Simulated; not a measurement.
Computed with DFT PBE, scalar-relativistic, plane waves, PAW. Settings: cutoff 420 eV, Γ-centred meshes spaced at most about 0.3 Å⁻¹, and about 0.25 Å⁻¹ or finer for metals (2π included), Gaussian smearing. No spin polarisation.

Temperature and zero-point effects are left out.

Question: Order these relaxed structures of In7S by energy, lowest first, with the energy over the lowest of them.
A.

```cif
data_structure
_symmetry_space_group_name_H-M 'P4/nmm:1'
_symmetry_Int_Tables_number 129
_cell_length_a 4.0774
_cell_length_b 4.0774
_cell_length_c 26.1175
_cell_angle_alpha 90.000
_cell_angle_beta 90.000
_cell_angle_gamma 90.000
_cell_volume 434.21
loop_
_atom_site_label
_atom_site_type_symbol
_atom_site_symmetry_multiplicity
_atom_site_Wyckoff_symbol
_atom_site_fract_x
_atom_site_fract_y
_atom_site_fract_z
_atom_site_occupancy
In1 In 2 c 0.00000 0.50000 0.53311 1
In2 In 2 c 0.50000 0.00000 0.59485 1
In3 In 2 c 0.00000 0.50000 0.79588 1
In4 In 2 c 0.50000 0.00000 0.72310 1
In5 In 2 c 0.00000 0.50000 0.94046 1
In6 In 2 c 0.00000 0.50000 0.15108 1
In7 In 2 c 0.50000 0.00000 0.33887 1
S1 S 2 c 0.00000 0.50000 0.04810 1
```

B.

```cif
data_structure
_symmetry_space_group_name_H-M 'P-6m2'
_symmetry_Int_Tables_number 187
_cell_length_a 6.6199
_cell_length_b 6.6199
_cell_length_c 5.5930
_cell_angle_alpha 90.000
_cell_angle_beta 90.000
_cell_angle_gamma 120.000
_cell_volume 212.27
loop_
_atom_site_label
_atom_site_type_symbol
_atom_site_symmetry_multiplicity
_atom_site_Wyckoff_symbol
_atom_site_fract_x
_atom_site_fract_y
_atom_site_fract_z
_atom_site_occupancy
In1 In 3 j 0.50001 0.00003 0.00000 1
In2 In 3 k 0.16217 0.83783 0.50000 1
In3 In 1 f 0.66667 0.33333 0.50000 1
S1 S 1 a 0.00000 0.00000 0.00000 1
```

C.

```cif
data_structure
_symmetry_space_group_name_H-M 'Im-3m'
_symmetry_Int_Tables_number 229
_cell_length_a 7.5133
_cell_length_b 7.5133
_cell_length_c 7.5133
_cell_angle_alpha 90.000
_cell_angle_beta 90.000
_cell_angle_gamma 90.000
_cell_volume 424.13
loop_
_atom_site_label
_atom_site_type_symbol
_atom_site_symmetry_multiplicity
_atom_site_Wyckoff_symbol
_atom_site_fract_x
_atom_site_fract_y
_atom_site_fract_z
_atom_site_occupancy
In1 In 6 b 0.50000 0.00000 0.00000 1
In2 In 8 c 0.25000 0.75000 0.25000 1
S1 S 2 a 0.00000 0.00000 0.00000 1
```

Answer: A (0 meV/atom), B (54 meV/atom), C (66 meV/atom). Forms: A P4/nmm; B P-6m2; C Im-3m. Counting In atoms around S (those within 1.25 times the shortest such distance or 1.15 times the sum of covalent radii, 1.27 where that leaves under three; a plus sign parts nearer from farther groups; the shortest distance is added where it exceeds 1.18 times the sum of covalent radii): A has S 6; B has S 12 from 3.3 Å; C has S 8+6 from 3.3 Å. All come from invented guesses. The lowest form computed isn't among them: it has space group P-3m1 (No. 164), 28.2 Å³/atom and lies 4 meV/atom below the best shown.

The k mesh leaves some 4 meV/atom of noise in the energy of each metallic cell. Cells relaxed within their symmetry can be saddle points. Some structure types and database cells were kept out of the candidates from the start, so a known form may be missing.
